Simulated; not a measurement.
Theory: DFT PBE, scalar-relativistic, plane waves, PAW. All cells share a 420 eV cutoff and Γ-centred k meshes spaced at most about 0.3 Å⁻¹ (about 0.25 or finer for metals, 2π included). Collinear spin in cells that started with moments and kept them past the coarse steps, no spin elsewhere.

Temperature and zero-point effects are left out. All come from trial cells, and lower structures may exist.

Question: Order these relaxed structures of CrB₃S₂ by energy, lowest first, with the energy over the lowest of them.
1. Space group P6/mmm (No. 191), hexagonal, a = 4.160 Å, c = 7.185 Å. Around Cr lie 2 B at 2.01 Å and 6 S at 2.40 Å; B on a site of symmetry 6/mmm is surrounded by 2 B at 1.58 Å; B on a site of symmetry 6mm has 1 B at 1.58 Å, 1 Cr at 2.01 Å and 6 S at 3.13 Å; S has 3 Cr at 2.40 Å, 3 S at 2.40 Å and 6 B at 3.13 Å.
2. Space group P6_3/mmc (No. 194), hexagonal, a = 2.904 Å, c = 16.340 Å. Cr is surrounded by 6 B at 2.25 Å; around B on a site of symmetry 3m lie 3 S at 2.08 Å and 3 Cr at 2.25 Å; B on a site of symmetry -3m has 6 S at 2.16 Å; S is surrounded by 6 B at 2.08–2.16 Å.
3. Space group P4/mmm (No. 123), tetragonal, a = 3.940 Å, c = 4.743 Å. Around Cr lie 2 S at 2.37 Å, 4 B at 2.79 Å and 8 B at 3.08 Å; around B on a site of symmetry mmm lie 4 S at 1.97 Å, 4 B at 2.79 Å, 4 B at 3.08 Å and 4 Cr at 3.08 Å; B on a site of symmetry 4/mmm is surrounded by 2 S at 2.37 Å, 4 Cr at 2.79 Å and 8 B at 3.08 Å; S on its first site has 4 B at 1.97 Å and 2 B at 2.37 Å; 1 more site not described.
4. Space group P6/mmm (No. 191), hexagonal, a = 4.003 Å, c = 7.286 Å. Cr has 6 B at 2.00 Å and 2 S at 2.19 Å; around B lie 2 Cr at 2.00 Å and 4 B at 2.00 Å; S is surrounded by 1 Cr at 2.19 Å.

Answer: 4 (0 meV/atom), 2 (196 meV/atom), 1 (574 meV/atom), 3 (634 meV/atom). Forms: 4 P6/mmm, no spin; 2 P6_3/mmc, moments up to 1.1 μB; 1 P6/mmm, no spin; 3 P4/mmm, moments up to 3.1 μB. Counting B or S atoms around Cr (for each partner element, those within 1.25 times its shortest distance or 1.15 times the sum of covalent radii, where it is the nearest in units of that sum or under 1.3; a plus sign parts groups by distance over the sum of covalent radii): cell 4 has Cr 8; cell 2 has Cr 6; cell 1 has Cr 8; cell 3 has Cr 2+12. Cell 1 holds B–B units of three or more atoms (shortest 1.58 Å) and S–S nets (shortest 2.40 Å) (bonds between like non-metal atoms; other contacts aren't counted). Even the lowest lies +0.60 eV/atom against the elements.

No dispersion correction is applied, so the spacing and binding between layers, chains or molecules are poorly described (P6/mmm at 16.9 Å³/atom), and this can change margins and order among such cells. In P6/mmm at 16.9 Å³/atom, P6/mmm at 17.9 Å³/atom an odd number of electrons in the primitive cell allows no gap without spin; a larger cell or a magnetic state could open one. No Hubbard U is applied to the 3d shell of Cr. Another magnetic order may lie lower. Trial moments died out on the coarse mesh in P6/mmm; another magnetic start might hold. Cells relaxed within their symmetry can be saddle points. Some types were kept out of the candidates beforehand, so the set may lack a known form.

Wall time of the runs, where recorded: PBE single point (2 runs, 6 atoms), 7 to 8.9 s each; PBE cell relaxation (4 runs, 6 to 12 atoms), 43 s to 5.3 min each. They ran on one thread of Intel Xeon Platinum 8375C (Ice Lake). Launch command: `dft run input.yaml --threads 1 --pin off --max-ram 2560MiB --backend cpu --events-out ev --progress --plain --runs-dir out`. Each time covers all that its run computed. The hosts were shared, and the program was a development build.
